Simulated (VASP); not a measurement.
## I-terminated Si(111): relaxation, ionisation energy and affinity

Aim: ionisation energy and electron affinity of I-terminated Si(111), from a slab and a bulk run lined up through core potentials.

Program: VASP 6.6.1. Level of theory: PBEsol; plane waves and PAW (Si), in the first sound run; inputs show where later runs differ. Results are calculated unless marked as measured.

**1. Starting point**

The structure is cubic, space group Fd-3m (No. 227). Conventional cell: a = 5.430 Å, b = 5.430 Å, c = 5.430 Å, α = 90.00°, β = 90.00°, γ = 90.00°. Nearest to Si lie 4 Si at 2.35 Å.

**2. Relaxing the bulk crystal**

First cell and atoms are relaxed at a raised cutoff, so that later runs start from this functional's own cell.

Input file INCAR:

```
SYSTEM = Si
PREC = Accurate
ENCUT = 350
EDIFF = 1E-06
NELM = 120
ISMEAR = 0
SIGMA = 0.03
LREAL = .FALSE.
ALGO = Normal
GGA = PS
NBANDS = 10
LORBIT = 11
LWAVE = .FALSE.
LCHARG = .FALSE.
KPAR = 4
LASPH = .TRUE.
IBRION = 2
NSW = 40
ISIF = 3
EDIFFG = -0.02
POTIM = 0.4
```

Input file POSCAR:

```
Si
1.0
    0.0000000000      2.7150000000      2.7150000000
    2.7150000000      0.0000000000      2.7150000000
    2.7150000000      2.7150000000      0.0000000000
Si
2
Direct
    0.0000000000      0.0000000000      0.0000000000
    0.2500000000      0.2500000000      0.2500000000
```

Input file KPOINTS:

```
Automatic mesh
0
Gamma
6 6 6
0 0 0
```

Potentials, in the order of the species: Si (PBE family, release 64).

Run with:

```
mpirun -np 4 vasp_std
```

Log:

```text
[banner, memory and clock lines left out]
running    4 mpi-ranks, on    1 nodes
 distrk:  each k-point on    1 cores,    4 groups
 distr:  one band on    1 cores,    1 groups

 POSCAR found type information on POSCAR Si
 POSCAR found :  1 types and       2 ions
|                                                                             |
|               ----> ADVICE to this user running VASP <----                  |
|                                                                             |
|     You enforced a specific xc type in the INCAR file but a different       |
|     [... a line on the potential file left out ...]
|     I HOPE YOU KNOW WHAT YOU ARE DOING!                                     |
|                                                                             |

 LDA part: xc-table for (Slater+PW92), standard interpolation
 POSCAR, INCAR and KPOINTS ok, starting setup
 FFT: planning ... GRIDC
 FFT: planning ... GRID_SOFT
 FFT: planning ... GRID
 WAVECAR not read
 entering main loop
       N       E                     dE             d eps       ncg     rms          rms(c)
DAV:   1     0.203740583536E+01    0.20374E+01   -0.25667E+03   320   0.442E+02
DAV:   2    -0.112452083271E+02   -0.13283E+02   -0.12137E+02   442   0.696E+01
DAV:   3    -0.116908999952E+02   -0.44569E+00   -0.44466E+00   406   0.111E+01
DAV:   4    -0.116946684281E+02   -0.37684E-02   -0.37678E-02   414   0.120E+00
DAV:   5    -0.116946846753E+02   -0.16247E-04   -0.16247E-04   404   0.725E-02    0.501E+00
DAV:   6    -0.115371440036E+02    0.15754E+00   -0.89086E-02   358   0.128E+00    0.300E+00
DAV:   7    -0.114653148531E+02    0.71829E-01   -0.15765E-01   358   0.179E+00    0.188E-01
DAV:   8    -0.114658921677E+02   -0.57731E-03   -0.52742E-03   354   0.438E-01    0.799E-02
DAV:   9    -0.114659522587E+02   -0.60091E-04   -0.88309E-05   436   0.649E-02    0.543E-02
DAV:  10    -0.114659635571E+02   -0.11298E-04   -0.10489E-05   378   0.190E-02    0.761E-03
DAV:  11    -0.114659632575E+02    0.29968E-06   -0.45683E-07   280   0.366E-03
   1 F= -.11465963E+02 E0= -.11465963E+02  d E =-.114660E+02
 curvature:   0.00 expect dE= 0.000E+00 dE for cont linesearch  0.000E+00
 trial: gam= 0.00000 g(F)=  0.909E-47 g(S)=  0.402E-03 ort = 0.000E+00 (trialstep = 0.100E+01)
 search vector abs. value=  0.402E-03
 bond charge predicted
       N       E                     dE             d eps       ncg     rms          rms(c)
DAV:   1    -0.114662226733E+02   -0.25912E-03   -0.48389E-03   340   0.322E-01    0.668E-02
DAV:   2    -0.114661294785E+02    0.93195E-04   -0.96329E-05   344   0.533E-02    0.410E-02
DAV:   3    -0.114660815243E+02    0.47954E-04   -0.95900E-05   334   0.413E-02    0.119E-02
DAV:   4    -0.114660812735E+02    0.25082E-06   -0.14601E-06   316   0.836E-03
   2 F= -.11466081E+02 E0= -.11466081E+02  d E =-.118016E-03
 trial-energy change:   -0.000118  1 .order   -0.000125   -0.000402    0.000151
 step:   0.7105(harm=  0.7263)  dis= 0.00000  next Energy=   -11.466103 (dE=-0.140E-03)
 reached required accuracy - stopping structural energy minimisation
```

Run time: 5 s. Hardware: 4 MPI ranks of AMD EPYC 7R43, shared host; peak memory 0.38 GiB; 16 s of CPU time.

Lines that name or quote the potential files are left out of all logs, and their timing lines are given in words.

OUTCAR, selected parts (step 2):

```text
ion  position               nearest neighbor table
   1  0.000  0.000  0.000-   2 2.35   2 2.35   2 2.35   2 2.35
   2  0.250  0.250  0.250-   1 2.35   1 2.35   1 2.35   1 2.35

  LATTYP: Found a face centered cubic cell.
 ALAT       =     5.4300000000

 Subroutine GETGRP returns: Found 48 space group operations
 (whereof 24 operations were pure point group operations)

The static configuration has the point symmetry T_d .
 The point group associated with its full space group is O_h .

 Found     16 irreducible k-points:

   k-points           NKPTS =     16   k-points in BZ     NKDIM =     16   number of bands    NBANDS=     10

   dimension x,y,z NGX =    24 NGY =   24 NGZ =   24
   dimension x,y,z NGXF=    48 NGYF=   48 NGZF=   48

   ENCUT  =  350.0 eV  25.72 Ry    5.07 a.u.   5.86  5.86  5.86*2*pi/ulx,y,z

   NELECT =       8.0000    total number of electrons

 k-points in reciprocal lattice and weights: Automatic mesh
   0.00000000  0.00000000  0.00000000       0.005
   0.16666667  0.00000000  0.00000000       0.037
   0.33333333  0.00000000  0.00000000       0.037
   0.50000000  0.00000000  0.00000000       0.019
   0.16666667  0.16666667  0.00000000       0.028
   0.33333333  0.16666667  0.00000000       0.111
   0.50000000  0.16666667  0.00000000       0.111
  -0.33333333  0.16666667  0.00000000       0.111
  -0.16666667  0.16666667  0.00000000       0.056
[...]
-0.33333333  0.33333333  0.16666667       0.111
  -0.33333333  0.50000000  0.16666667       0.056

 average (electrostatic) potential at core
       1 -83.0731       2 -83.0731

 E-fermi :   5.8880

 k-point     1 :       0.0000    0.0000    0.0000
  band No.  band energies     occupation
      1      -6.2080      2.00000
      2       5.7549      2.00000
      3       5.7549      2.00000
      4       5.7549      2.00000
      5       8.2667      0.00000
      6       8.2667      0.00000
      7       8.2667      0.00000
      8       9.0276      0.00000
      9      13.4393      0.00000
    ...

 k-point     2 :       0.1667    0.0000    0.0000
  band No.  band energies     occupation
      1      -5.8467      2.00000
      2       3.3577      2.00000
      3       5.3010      2.00000
      4       5.3010      2.00000
      5       8.0285      0.00000
      6       8.9169      0.00000
      7       8.9169      0.00000
      8      11.1210      0.00000
      9      12.7789      0.00000
    ...

 k-point     3 :       0.3333    0.0000    0.0000
  band No.  band energies     occupation
      1      -4.8295      2.00000
      2       0.3994      2.00000
      3       4.7511      2.00000
      4       4.7511      2.00000
      5       7.4295      0.00000
      6       9.2005      0.00000
      7       9.2005      0.00000
      8      13.4441      0.00000
      9      13.6739      0.00000
    ...

  Total       -0.0313902     -0.0313902     -0.0313902      0.0000000      0.0000000      0.0000000
  in kB       -1.2504690     -1.2504690     -1.2504690      0.0000000      0.0000000      0.0000000
  external PRESSURE =      -1.2504690 kB  Pullay stress =       0.0000000 kB

  energy-cutoff  :      350.00
  volume of cell :       40.22
      direct lattice vectors                 reciprocal lattice vectors
    -0.000000000  2.719363274  2.719363274    -0.183866571  0.183866571  0.183866571
     2.719363274  0.000000000  2.719363274     0.183866571 -0.183866571  0.183866571
     2.719363274  2.719363274  0.000000000     0.183866571  0.183866571 -0.183866571

 POSITION                                       TOTAL-FORCE (eV/Angst)
 -----------------------------------------------------------------------------------
      5.43873      5.43873      5.43873        -0.000000     -0.000000      0.000000
      1.35968      1.35968      1.35968         0.000000      0.000000     -0.000000
 -----------------------------------------------------------------------------------
    total drift:                               -0.000000      0.000000      0.000000

  FREE ENERGIE OF THE ION-ELECTRON SYSTEM (eV)
  ---------------------------------------------------
  free  energy   TOTEN  =       -11.4660812735 eV

  energy  without entropy=      -11.4660812735  energy(sigma->0) =      -11.46608127

 reached required accuracy - stopping structural energy minimisation

 total charge
# of ion       s       p       d       tot
------------------------------------------
    1        0.750   0.940   0.000   1.690
    2        0.750   0.940   0.000   1.690
--------------------------------------------------
tot          1.499   1.881   0.000   3.380

[... 3 further parts left out ...]
```

CONTCAR:

```
Si
   1.00000000000000
    -0.0000000000000000    2.7193632735916058    2.7193632735916058
     2.7193632735916058    0.0000000000000000    2.7193632735916058
     2.7193632735916058    2.7193632735916058    0.0000000000000000
  Si
     2
Direct
     1.0000000000000000    1.0000000000000000    1.0000000000000000
     0.2500000000000000    0.2500000000000000    0.2500000000000000
```

The PAW data sets were made with PBE, which is usual practice but a small mismatch for other functionals. The run keeps the 48 symmetry operations of its start, so it cannot find a distortion of lower symmetry.

The steps of the relaxation:

```csv
step,energy less that of the first step (eV),largest force (eV/Å),pressure (GPa),volume (Å³)
1,0.0000,0.0000,0.33,40.03
2,-0.0001,0.0000,-0.12,40.22
```

```csv
"conventional cell, symmetrised",before,after,change
a (Å),5.430,5.439,+0.2 %
b (Å),5.430,5.439,+0.2 %
c (Å),5.430,5.439,+0.2 %
volume (Å³/atom),20.01,20.11,+0.5 %
```

Final coordinates:

```
Si
1.0
     0.00000    2.71936    2.71936
     2.71936    0.00000    2.71936
     2.71936    2.71936    0.00000
Si
2
Direct
  0.00000 0.00000 0.00000
  0.25000 0.25000 0.25000
```

Numbers from this step:

```
electronic cycles   : 15
electrons           : 8
free energy (TOTEN) : -11.47 eV
Fermi energy        : 5.888 eV
```

The run ended after 2 ionic steps, 0.000 eV below its first step, once forces and stress met EDIFFG = -0.02.

**3. Band edges of the bulk**

A static bulk run at the slab's cutoff gives the band edges and the core potentials that tie them to the slab.

Input file INCAR:

```
SYSTEM = Si
PREC = Normal
ENCUT = 320
EDIFF = 1E-06
NELM = 120
ISMEAR = 0
SIGMA = 0.03
LREAL = .FALSE.
ALGO = Normal
GGA = PS
NBANDS = 10
LORBIT = 11
LWAVE = .FALSE.
LCHARG = .FALSE.
KPAR = 4
LASPH = .TRUE.
```

Input file POSCAR:

```
Si
1.0
    0.0000000000      2.7193632736      2.7193632736
    2.7193632736      0.0000000000      2.7193632736
    2.7193632736      2.7193632736      0.0000000000
Si
2
Direct
    0.0000000000      0.0000000000      0.0000000000
    0.2500000000      0.2500000000      0.2500000000
```

Input file KPOINTS:

```
Automatic mesh
0
Gamma
14 14 14
0 0 0
```

Run with:

```
mpirun -np 4 vasp_std
```

Log:

```text
[banner, memory and clock lines left out]
running    4 mpi-ranks, on    1 nodes
 distrk:  each k-point on    1 cores,    4 groups
 distr:  one band on    1 cores,    1 groups

 POSCAR found type information on POSCAR Si
 POSCAR found :  1 types and       2 ions
 [... a notice as in an earlier step ...]

 LDA part: xc-table for (Slater+PW92), standard interpolation
 POSCAR, INCAR and KPOINTS ok, starting setup
 FFT: planning ... GRIDC
 FFT: planning ... GRID_SOFT
 FFT: planning ... GRID
 WAVECAR not read
 entering main loop
       N       E                     dE             d eps       ncg     rms          rms(c)
DAV:   1     0.871321125193E+00    0.87132E+00   -0.24592E+03  2080   0.419E+02
DAV:   2    -0.113952057962E+02   -0.12267E+02   -0.11773E+02  2976   0.674E+01
DAV:   3    -0.117083674156E+02   -0.31316E+00   -0.31280E+00  2584   0.969E+00
DAV:   4    -0.117103951673E+02   -0.20278E-02   -0.20275E-02  2562   0.982E-01
DAV:   5    -0.117104133951E+02   -0.18228E-04   -0.18228E-04  2602   0.791E-02    0.500E+00
DAV:   6    -0.115587440594E+02    0.15167E+00   -0.86214E-02  2330   0.125E+00    0.300E+00
DAV:   7    -0.114895476960E+02    0.69196E-01   -0.15253E-01  2368   0.175E+00    0.185E-01
DAV:   8    -0.114900637166E+02   -0.51602E-03   -0.51539E-03  2346   0.430E-01    0.794E-02
DAV:   9    -0.114901190576E+02   -0.55341E-04   -0.86145E-05  2800   0.626E-02    0.543E-02
DAV:  10    -0.114901300534E+02   -0.10996E-04   -0.10858E-05  2352   0.191E-02    0.825E-03
DAV:  11    -0.114901297345E+02    0.31888E-06   -0.39928E-07  1624   0.346E-03
   1 F= -.11490130E+02 E0= -.11490130E+02  d E =-.539210E-12
```

It took 6.2 s on 4 MPI ranks; peak memory 0.39 GiB; 21 s of CPU time.

From OUTCAR (step 3):

```text
  LATTYP: Found a face centered cubic cell.
 ALAT       =     5.4387265472

 Found    104 irreducible k-points:

   k-points           NKPTS =    104   k-points in BZ     NKDIM =    104   number of bands    NBANDS=     10

   dimension x,y,z NGX =    18 NGY =   18 NGZ =   18
   dimension x,y,z NGXF=    36 NGYF=   36 NGZF=   36

   ENCUT  =  320.0 eV  23.52 Ry    4.85 a.u.   5.61  5.61  5.61*2*pi/ulx,y,z

   NELECT =       8.0000    total number of electrons

 E-fermi :   5.8709

 k-point     1 :       0.0000    0.0000    0.0000
  band No.  band energies     occupation
      1      -6.2150      2.00000
      2       5.7460      2.00000
      3       5.7460      2.00000
      4       5.7460      2.00000
      5       8.2634      0.00000
      6       8.2634      0.00000
      7       8.2634      0.00000
      8       9.0185      0.00000
      9      13.4461      0.00000
    ...

 k-point     2 :       0.0714    0.0000    0.0000
  band No.  band energies     occupation
      1      -6.1481      2.00000
      2       5.0721      2.00000
      3       5.6364      2.00000
      4       5.6364      2.00000
      5       8.3127      0.00000
      6       8.4238      0.00000
      7       8.4238      0.00000
      8       9.5214      0.00000
      9      13.2265      0.00000
    ...

  Total       -0.0581472     -0.0581472     -0.0581472      0.0000000     -0.0000000      0.0000000
  in kB       -2.3163692     -2.3163692     -2.3163692      0.0000000     -0.0000000      0.0000000
  external PRESSURE =      -2.3163692 kB  Pullay stress =       0.0000000 kB

  energy-cutoff  :      320.00
  volume of cell :       40.22
      direct lattice vectors                 reciprocal lattice vectors
     0.000000000  2.719363274  2.719363274    -0.183866571  0.183866571  0.183866571
     2.719363274  0.000000000  2.719363274     0.183866571 -0.183866571  0.183866571
     2.719363274  2.719363274  0.000000000     0.183866571  0.183866571 -0.183866571

 POSITION                                       TOTAL-FORCE (eV/Angst)
 -----------------------------------------------------------------------------------
      0.00000      0.00000      0.00000        -0.000000      0.000000      0.000000
      1.35968      1.35968      1.35968         0.000000     -0.000000     -0.000000
 -----------------------------------------------------------------------------------
    total drift:                               -0.000000     -0.000000     -0.000000

  FREE ENERGIE OF THE ION-ELECTRON SYSTEM (eV)
  ---------------------------------------------------
  free  energy   TOTEN  =       -11.4901297345 eV

  energy  without entropy=      -11.4901297345  energy(sigma->0) =      -11.49012973

 total charge
# of ion       s       p       d       tot
------------------------------------------
    1        0.753   0.938   0.000   1.691
    2        0.753   0.938   0.000   1.691
--------------------------------------------------
tot          1.506   1.875   0.000   3.381

[... 2 parts as in an earlier step ...]

[... 7 further parts left out ...]
```

The gap is read on the k-mesh alone, so it is an upper bound where the band edges lie off the mesh.

This step gave:

* electronic cycles: 11
* free energy (TOTEN): -11.49 eV
* Fermi energy: 5.871 eV
* metallic: no
* gap on the k-mesh: 0.4662 eV
* least direct gap on the k-mesh: 2.517 eV

[end of part 1 of 3]

[Lines on the potential files, build, host, timing and source positions are cut from VASP's logs without a mark.]

[Logs are printed without paths, hosts, clocks, repeated set-up lines and the standing remarks that a program may print on its own settings, such as how far it seeks lower states.]

[Hosts, paths, dates, database ids (printed as entryN), source tags and the programs' standing remarks are cut or masked in the printed files.]

[Runs that stopped without an error message from VASP are left out.]

[In band tables of VASP the shares of atoms and orbitals are scaled to a sum of 1 inside the atoms' spheres.]
